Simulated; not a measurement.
A plane-wave run on YCu$_{5}$

The input, for the program (plane waves, PAW):

```yaml
crystal:
  lattice:
    - [4.883057, 0.005697, -0.055278]
    - [-2.436594, 4.421052, 0.073727]
    - [-0.045249, 0.043563, 4.05812]
  atoms:
    - { symbol: Cu, position: [0.552334, 0.965368, 0.494264] }
    - { symbol: Cu, position: [0.519635, 0.497335, 0.554616] }
    - { symbol: Cu, position: [0.038771, 0.512336, 0.475609] }
    - { symbol: Cu, position: [0.327437, 0.601646, 0.053327] }
    - { symbol: Cu, position: [0.699128, 0.346465, 0.056516] }
    - { symbol: "Y", position: [0.010819, 0.983148, 0.945626] }
kpoints:
  mp_grid: { grid: [4, 4, 5], shift: [0.0, 0.5, 0.5] }
magnetization:
  spin_polarized: false
scf:
  occupations: { method: fermi_dirac }
  lower_state_search: "off"
  max_iter: 200
hamiltonian:
  pseudopotentials: { kind: paw }
  xc: pbe
basis:
  ecutwfc: 420
  fft_grid_basis: typed
output:
  forces: true
  stress: true
  eigenvalues: true
  populations: true
  elf: true
  write_potential: true
  volumetric_format: npy
  dos:
    e_range: [-12, 8]
    de: 0.05
    projected: { site_lists: { Cu: [Cu], "Y": ["Y"] } }
checkpoint:
  read: saved_state
```

The run starts from an earlier solution of this cell. 

Output (shortened):

```
Free energy (F): -36974.8154 eV
Harris-Foulkes:  -36974.8154 eV  (|F-HF|=2.30e-8)
Internal energy: -36974.7165 eV  (E = F + TS)
E sigma→0 (E₀):  -36974.7660 eV
Entropy (-TS):   -0.0989 eV (-16.480 meV/atom)
Fermi energy:    15.0689 eV
--- Forces (eV/Å), atoms counted from 1 ---
  atom   1  Cu    -0.8579     1.3525     0.4362
  atom   2  Cu     1.1596    -1.0881    -0.0840
  atom   3  Cu    -1.0904    -0.4750     3.1625
  atom   4  Cu     0.8447     0.9445    -2.3446
  atom   5  Cu    -0.5019    -0.6598    -1.3625
  atom   6  Y      0.4460    -0.0741     0.1924
--- Stress (GPa, compression-positive) ---
        9.6864       1.0061       0.9174
        1.0061       5.7725      -0.1183
        0.9174      -0.1183      11.7928
  P = ⅓ Tr σ = 9.0839 GPa (90.839 kbar)
```

Origin: a strained cell with displaced atoms, so it need not be a known compound. Caveats: the k mesh is coarse if the cell is a metal; atoms or cell far from equilibrium.

Timing: the run behind this (6 atoms in its input) needed 12 s of wall time on 2 threads (processor not recorded). The program was a development build.
